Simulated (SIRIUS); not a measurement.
# TePd (P-6m2) in SIRIUS: reference runs

How does TePd come out in PBE? The cell is run as given.

Everything below comes from runs of SIRIUS 7.10.0. Logs are shortened: lines on timing, memory, paths and dates and some standing lists are left out, and cuts for length are marked. The log counts tension as positive stress, the text compression.

### Step 1. The structure

The structure is hexagonal, space group P-6m2 (No. 187). Conventional cell: a = 4.035 Å, b = 4.035 Å, c = 3.938 Å, α = 90.00°, β = 90.00°, γ = 120.00°. Pd (site symmetry -6m2) is surrounded by 6 Te at 3.05 Å. Te (site symmetry -6m2) has 6 Pd at 3.05 Å as nearest neighbours.

Measurements of this composition are mostly on another form, of space group No. 194.

### Step 2. Single point, PBE

sirius.json

```json
{
  "control": {
    "processing_unit": "cpu",
    "verbosity": 2,
    "num_bands_to_print": 26,
    "print_forces": true,
    "print_stress": true
  },
  "parameters": {
    "electronic_structure_method": "pseudopotential",
    "xc_functionals": ["XC_GGA_X_PBE", "XC_GGA_C_PBE"],
    "gk_cutoff": 9.1,
    "pw_cutoff": 18.2,
    "ngridk": [8, 8, 7],
    "shiftk": [0, 0, 0],
    "smearing": "fermi_dirac",
    "smearing_width": 0.0018374661,
    "num_bands": 26,
    "num_mag_dims": 0,
    "num_dft_iter": 100,
    "energy_tol": 1e-08,
    "density_tol": 1e-06
  },
  "iterative_solver": {
    "type": "davidson",
    "min_tolerance": 1e-09,
    "tolerance_scale": [0.1, 0.25]
  },
  "mixer": {
    "type": "anderson",
    "beta": 0.7,
    "max_history": 8
  },
  "settings": {
    "tol_ne": 1e-10,
    "pseudo_grid_cutoff": 6.5
  },
  "unit_cell": {
    "lattice_vectors": [
      [7.624614697815, 0.0, 0.0],
      [-3.812307348908, 6.603110013066, 0.0],
      [0.0, 0.0, 7.441246181559]
    ],
    "atom_coordinate_units": "lattice",
    "atom_types": ["Pd", "Te"],
    "atom_files": {
      "Te": "Te.json",
      "Pd": "Pd.json"
    },
    "atoms": {
      "Pd": [
        [0.0, 0.0, 0.0]
      ],
      "Te": [
        [0.6666666667, 0.3333333333, 0.5]
      ]
    }
  }
}
```

Potentials or basis: PseudoDojo 0.4.1 PBE standard (scalar relativistic).

Started as:

```console
> upf_to_json Te.upf
> upf_to_json Pd.upf
> OMP_NUM_THREADS=1 sirius.scf --input=sirius.json --output=out.json --task=0
```

What it wrote:

```text
[info] SIRIUS version : 7.10.0
[info] number of MPI ranks           : 1
[info] MPI grid                      : 1 1
[info] maximum number of OMP threads : 1
[fft] FFT context for density and potential
[fft] =====================================
[fft]   comm size                             : 1
[fft]   plane wave cutoff                     : 18.2
[fft]   grid size                             : 48 48 48   total : 110592
[fft]   grid limits                           : -23 24   -23 24   -23 24
[fft]   number of G-vectors within the cutoff : 19066
[fft]   local number of G-vectors             : 19066
[fft]   number of G-shells                    : 1917
[fft] FFT context for coarse grid
[fft] =====================================
[fft]   comm size                             : 1
[fft]   plane wave cutoff                     : 18.2
[fft]   grid size                             : 48 48 48   total : 110592
[fft]   grid limits                           : -23 24   -23 24   -23 24
[fft]   number of G-vectors within the cutoff : 19066
[fft]   local number of G-vectors             : 19066
[fft]   number of G-shells                    : 1917
[unit cell] lattice vectors
[unit cell]   a1 :       7.6246146978      0.0000000000      0.0000000000
[unit cell]   a2 :      -3.8123073489      6.6031100131      0.0000000000
[unit cell]   a3 :       0.0000000000      0.0000000000      7.4412461816
[unit cell] reciprocal lattice vectors
[unit cell]   b1 :       0.8240659438      0.4757746952     -0.0000000000
[unit cell]   b2 :       0.0000000000      0.9515493903      0.0000000000
[unit cell]   b3 :       0.0000000000     -0.0000000000      0.8443727239
[unit cell] unit cell volume :       374.63824272 [a.u.^3]
[unit cell] 1/sqrt(omega)    :         0.05166470
[unit cell] MT volume        :         0.00000000 ( 0.00%)
[unit cell] IT volume        :       374.63824272 (100.00%)
[unit cell] number of atom types : 2
[unit cell] type id : 0 symbol : Pd mt_radius :  12.510000 num_atoms : 1
[unit cell] type id : 1 symbol : Te mt_radius :  12.930000 num_atoms : 1
[unit cell] total number of atoms : 2
[unit cell] number of symmetry classes : 2
[unit cell] number of PAW atoms : 0
[unit cell] atom id  type id  class id             position                      vector_field
[unit cell] ------------------------------------------------------------------------------------------
[unit cell]      0        0        0      0.00000   0.00000   0.00000      0.00000   0.00000   0.00000
[unit cell]      1        1        1      0.66667   0.33333   0.50000      0.00000   0.00000   0.00000
[unit cell] atom id         position (Cartesian, a.u.)
[unit cell] ---------------------------------------------
[unit cell]      0       0.000000    0.000000    0.000000
[unit cell]      1       3.812307    2.201037    3.720623
[unit cell] class id : 0 atom id : 0
[unit cell] class id : 1 atom id : 1
[unit cell] minimum bond length:     5.763791
[unit cell] total number of pseudo wave-functions: 18
[sym] space group number   : 187
[sym] international symbol : P-6m2
[sym] Hall symbol          : P -6 2
[sym] space group transformation matrix :
[sym]   1.0000  0.0000  0.0000
[sym]   0.0000  1.0000  0.0000
[sym]   0.0000  0.0000  1.0000
[sym] space group origin shift :
[sym]   0.0000  0.0000  0.0000
[sym] number of space group operations  : 12
[sym] number of magnetic group operations : 12
[sym] metric tensor error: 1.2295e-07
[sym] rotation matrix error: 2.4422e-09
[sym] symmetry operations
[... 287 lines left out ...]
[diagonalize] ik:    1   -2.704872   -1.449195   -1.445058   -1.445049   -0.994246   -0.994229   -0.994006   -0.993842   -0.993840   -0.060789    0.265250    0.278741    0.283929    0.291564    0.302767    0.349236    0.364191    0.389414    0.463323    0.593837    0.622881    0.640744    0.753588    0.781355    0.855116    0.861430
[diagonalize] ik:    2   -2.704871   -1.449192   -1.445090   -1.445057   -0.994248   -0.994186   -0.993982   -0.993852   -0.993845   -0.050130    0.238105    0.277582    0.285656    0.287540    0.301852    0.333644    0.367742    0.377876    0.485360    0.582315    0.653504    0.691370    0.696437    0.801189    0.843613    0.854410
[diagonalize] ik:    3   -2.704870   -1.449190   -1.445121   -1.445065   -0.994252   -0.994144   -0.993955   -0.993862   -0.993849   -0.037647    0.207495    0.268873    0.287381    0.295418    0.300945    0.323810    0.346546    0.404074    0.489723    0.583753    0.654394    0.664452    0.745955    0.811226    0.834248    0.850139
[diagonalize] ik:    4   -2.704870   -1.449189   -1.445134   -1.445069   -0.994254   -0.994126   -0.993944   -0.993865   -0.993851   -0.031725    0.194133    0.265976    0.286118    0.300573    0.301769    0.323025    0.336125    0.415477    0.489763    0.588370    0.638018    0.654154    0.762617    0.837641    0.853572    0.868223
[diagonalize] ...
[diagonalize] ik:   35   -2.704870   -1.449280   -1.445073   -1.445051   -0.994242   -0.994204   -0.993885   -0.993872   -0.993829   -0.032167    0.201752    0.264189    0.272036    0.296415    0.304635    0.317142    0.356626    0.405025    0.532396    0.603637    0.617697    0.658629    0.713003    0.771774    0.816850    0.855623
[diagonalize] ik:   36   -2.704869   -1.449276   -1.445100   -1.445062   -0.994234   -0.994166   -0.993899   -0.993876   -0.993805   -0.023603    0.215443    0.245391    0.265372    0.299360    0.312388    0.320070    0.338141    0.401558    0.476893    0.567113    0.601770    0.696709    0.726364    0.840665    0.846655    0.883943
[diagonalize] ik:   37   -2.704868   -1.449274   -1.445120   -1.445071   -0.994229   -0.994138   -0.993909   -0.993879   -0.993788   -0.016806    0.222511    0.232316    0.260012    0.306267    0.315717    0.325085    0.336743    0.398576    0.428532    0.547824    0.587765    0.712485    0.774645    0.865425    0.899194    0.945067
[diagonalize] ik:   38   -2.704868   -1.449274   -1.445111   -1.445080   -0.994209   -0.994156   -0.993904   -0.993883   -0.993790   -0.016885    0.225122    0.230505    0.262864    0.302413    0.316073    0.325960    0.335010    0.389272    0.446090    0.512654    0.637903    0.706107    0.773613    0.858969    0.875022    0.913132
[diagonalize] ik:   39   -2.704868   -1.449273   -1.445112   -1.445090   -0.994195   -0.994155   -0.993905   -0.993888   -0.993785   -0.013905    0.224245    0.229454    0.261183    0.304820    0.315943    0.321083    0.349046    0.383641    0.427403    0.493395    0.650244    0.733548    0.785542    0.836102    0.885530    0.938997
[find] Charges and magnetic moments
[find] --------------------------------------------------------------------------------
[find] total charge          : 34.000000
[find] Energy
[find] --------------------------------------------------------------------------------
[find] valence_eval_sum               :     -20.04837459
[find] <rho|V^{XC}>                   :     -32.45205857
[find] <rho|E^{XC}>                   :     -45.71773921
[find] <mag|B^{XC}>                   :       0.00000000
[find] <rho|V^{H}>                    :     127.27045476
[find] one-electron contribution      :    -114.86677078 (Ha),    -229.73354156 (Ry)
[find] hartree contribution           :      63.63522738
[find] xc contribution                :     -45.71773921
[find] ewald contribution             :    -143.38938613
[find] PAW contribution               :       0.00000000
[find] smearing (-TS)                 :      -0.00056721
[find] SCF correction                 :      -0.00001377
[find] Total energy                   :    -240.33868252 (Ha),    -480.67736504 (Ry)
[find] Free energy (E-TS)             :    -240.33924973 (Ha),    -480.67849946 (Ry)
[find] band gap (eV)                  :       0.00000000
[find] Efermi                         :       0.37170696
[find] iteration : 11, RMS : 1.676755943513e-07, energy difference : -1.640671598580e-09
[find] Hartree energy of density residual : 1.529925142536e-11
[find] bands are converged : true
[find] iterative solver converged : true
[find] converged after 12 SCF iterations!
[find] Charges and magnetic moments
[find] --------------------------------------------------------------------------------
[find] total charge          : 34.000000
[find] Energy
[find] --------------------------------------------------------------------------------
[find] valence_eval_sum               :     -20.04837459
[find] <rho|V^{XC}>                   :     -32.45205857
[find] <rho|E^{XC}>                   :     -45.71773921
[find] <mag|B^{XC}>                   :       0.00000000
[find] <rho|V^{H}>                    :     127.27045476
[find] one-electron contribution      :    -114.86677078 (Ha),    -229.73354156 (Ry)
[find] hartree contribution           :      63.63522738
[find] xc contribution                :     -45.71773921
[find] ewald contribution             :    -143.38938613
[find] PAW contribution               :       0.00000000
[find] smearing (-TS)                 :      -0.00056721
[find] SCF correction                 :      -0.00001377
[find] Total energy                   :    -240.33868252 (Ha),    -480.67736504 (Ry)
[find] Free energy (E-TS)             :    -240.33924973 (Ha),    -480.67849946 (Ry)
[find] band gap (eV)                  :       0.00000000
[find] Efermi                         :       0.37170696
[ground_state] === stress tensor components [kbar] ===
[ground_state] === stress_kin ===
[ground_state] -53799.590205   -0.000000    0.000000
[ground_state]    -0.000000-53799.590357   -0.000000
[ground_state]     0.000000   -0.000000-53547.073994
[ground_state] === stress_har ===
[ground_state] -14714.439933   -0.000000    0.000000
[ground_state]    -0.000000-14714.439975    0.000000
[ground_state]     0.000000    0.000000-20545.003387
[ground_state] === stress_ewald ===
[ground_state] 40411.543769    0.000000    0.000000
[ground_state]     0.00000040411.543883   -0.000000
[ground_state]     0.000000   -0.00000031783.164320
[ground_state] === stress_vloc ===
[ground_state]  5976.827516    0.000000   -0.000000
[ground_state]     0.000000 5976.827533    0.000000
[ground_state]    -0.000000    0.00000020281.124154
[ground_state] === stress_xc ===
[ground_state] -10040.585835   -0.000000   -0.000000
[ground_state]    -0.000000-10040.585863    0.000000
[ground_state]    -0.000000    0.000000-10045.706407
[ground_state] === stress_core ===
[ground_state] 18281.523995    0.000000   -0.000000
[ground_state]     0.00000018281.524047   -0.000000
[ground_state]    -0.000000   -0.00000018280.750591
[ground_state] === stress_nonloc ===
[ground_state] 13979.461963    0.000000    0.000000
[ground_state]     0.00000013979.462003   -0.000000
[ground_state]     0.000000   -0.00000013936.115608
[ground_state] === stress_us_nl ===
[ground_state] 13979.461963    0.000000    0.000000
[ground_state]     0.00000013979.462003   -0.000000
[ground_state]     0.000000   -0.00000013936.115608
[ground_state] === stress_total ===
[ground_state]    94.741271    0.000000    0.000000
[ground_state]     0.000000   94.741271   -0.000000
[ground_state]     0.000000   -0.000000  143.370884
[ground_state] ==== total Forces in Ha/bohr =====
[ground_state] atom:    0, force:      -0.0000000      0.0000000      0.0000000
[ground_state] atom:    1, force:       0.0000000     -0.0000000      0.0000000
[ground_state] ==== ultrasoft contribution from Qij =====
[ground_state] atom:    0, force:       0.0000000      0.0000000      0.0000000
[ground_state] atom:    1, force:       0.0000000      0.0000000      0.0000000
[ground_state] ==== non-local contribution from Beta-projector =====
[ground_state] atom:    0, force:      -0.0000000      0.0000000      0.0000000
[ground_state] atom:    1, force:       0.0000000      0.0000000      0.0000000
[ground_state] ==== contribution from local potential =====
[ground_state] atom:    0, force:       0.0000000     -0.0000000      0.0000000
[ground_state] atom:    1, force:       0.0000000      0.0000000      0.0000000
[ground_state] ==== contribution from core density =====
[ground_state] atom:    0, force:       0.0000000     -0.0000000      0.0000000
[ground_state] atom:    1, force:       0.0000000     -0.0000000      0.0000000
[ground_state] ==== Ewald forces from ions =====
[ground_state] atom:    0, force:       0.0000000      0.0000000      0.0000000
[ground_state] atom:    1, force:       0.0000000     -0.0000000      0.0000000
[~DFT_ground_state] local op. applied: 30362
[~DFT_ground_state] evp. work count: 4829.06
[~DFT_ground_state] number of iterative solver steps: 1820
```

It took 2 min on 1 thread of Arm Neoverse V1, shared host; peak memory 0.53 GiB.

What came out:

```
Free energy            : -6539.9642 eV
Pressure               : -11.1 GPa
Band gap on the k mesh : none (metal or under the smearing width)
```

Caveat: this set's palladium file may shift the pressure by some GPa. Spin-orbit coupling is left out, which matters for the levels of Te.
